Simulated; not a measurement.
**In vacancy in Gd3InN**

Level of theory: PBEsol, collinear spin, scalar-relativistic; plane waves to 420 eV (PAW set soft_2), k-mesh 3×3×3.

The relaxed host crystal (no gap at this level of theory):

```yaml
crystal:
  lattice:
    - [4.81493, 0.00000, 0.00000]
    - [0.00000, 4.81493, 0.00000]
    - [0.00000, 0.00000, 4.81493]
  atoms:
    - { symbol: Gd, position: [0.00000, 0.50000, 0.50000] }
    - { symbol: Gd, position: [0.50000, 0.00000, 0.50000] }
    - { symbol: Gd, position: [0.50000, 0.50000, 0.00000] }
    - { symbol: In, position: [0.00000, 0.00000, 0.00000] }
    - { symbol: N, position: [0.50000, 0.50000, 0.50000] }
```

Supercell of 20 atoms, rows of the matrix [[-1,1,1],[1,-1,1],[1,1,-1]] times the cell vectors; In vacancy at (0.000, 0.000, 0.000) in fractions of the cell above. Atoms are relaxed at the host's cell, from a start shaken by 0.03 Å near the defect. The cell loses 1 of its 4 In, so this is a heavily defective crystal.

Nearest atoms to the empty In site: in the perfect crystal Gd 3.40 Å, Gd 3.40 Å, Gd 3.40 Å, Gd 3.40 Å, Gd 3.40 Å, Gd 3.40 Å, Gd 3.40 Å, Gd 3.40 Å; relaxed Gd 3.42 Å, Gd 3.42 Å, Gd 3.42 Å, Gd 3.42 Å, Gd 3.43 Å, Gd 3.43 Å, Gd 3.43 Å, Gd 3.44 Å.

```tsv
charge	moment of the cell (μB)	gap of the cell on the mesh (eV)
0	88.01	0.00
```

At charge 0 the unpaired electrons sit on atoms with moments (μB): 12 Gd of 6.91.

Formation energy of the neutral defect: 3.79 eV, taking atoms from and to the elements' standard states (no corrections for gases), so it belongs to those chemical potentials alone.

Relaxed cell at charge 0:

```
Gd3InN V_In charge 0
1.0
    -4.8149    4.8149    4.8149
     4.8149   -4.8149    4.8149
     4.8149    4.8149   -4.8149
Gd In N
12 3 4
Direct
  0.5039 0.7515 0.7519
  0.0013 0.2485 0.7520
  0.9985 0.7512 0.2467
  0.4959 0.2486 0.2465
  0.7489 0.5003 0.7505
  0.2509 0.0024 0.7507
  0.2504 0.4995 0.2481
  0.7490 0.9977 0.2478
  0.7463 0.7529 0.4986
  0.2530 0.2473 0.4997
  0.2531 0.7523 0.0048
  0.7469 0.2474 0.9936
  0.4999 0.0001 0.4993
  0.4998 0.5000 0.9991
  0.9999 0.9997 0.9992
  0.5000 0.5001 0.4993
  0.9998 0.9999 0.4994
  0.9998 0.4999 0.9992
  0.5000 0.0001 0.9994
```

Caveats: Gd without a U keeps its half-filled shell, but its 4f levels lie too near the Fermi level; open f or d shells may hold a state above the lowest; small supercell, so energies and levels can be off by tenths of an eV; one random start near the defect, so other minima are possible.

Removing In leaves the metallic framework largely intact: the nearest Gd atoms move only slightly outward, from 3.40 Å to 3.42-3.44 Å. This fits the antiperovskite structure, in which strong polar-covalent Gd-N bonds hold the corner-sharing octahedra together while In fills the cavity between them. With the In attraction gone, the Gd atoms probably lean towards the In neighbours that remain. The formation energy of 3.79 eV suggests that the lost Gd-In bonding is nevertheless substantial, so the vacancy is costly relative to elemental In.

The magnetism is that of parallel, half-filled 4f shells. The cell moment exceeds the sum of the Gd site moments, which points to additional polarization of the conduction electrons, probably of mainly Gd 5d character, through intra-atomic exchange. The moment is therefore no sign of spins localized in the empty site. Since every Gd in this cell borders a vacancy, the uniform local moments cannot show how far the defect's magnetic influence reaches.

Wall times, where recorded: PBEsol cell relaxation (5 atoms), 15 s; PBEsol single point (20 atoms), 17 s; PBEsol relaxation (19 atoms), 4.9 min. They ran on 8 threads of Arm Neoverse V2. Launch command: `dft run input.yaml --threads 8 --pin off --max-ram 14336MiB --backend cpu --events-out ev --progress --plain --runs-dir out`. The times give a sense of scale, and aren't a controlled comparison. The machines were shared with other jobs. The program was a development build.
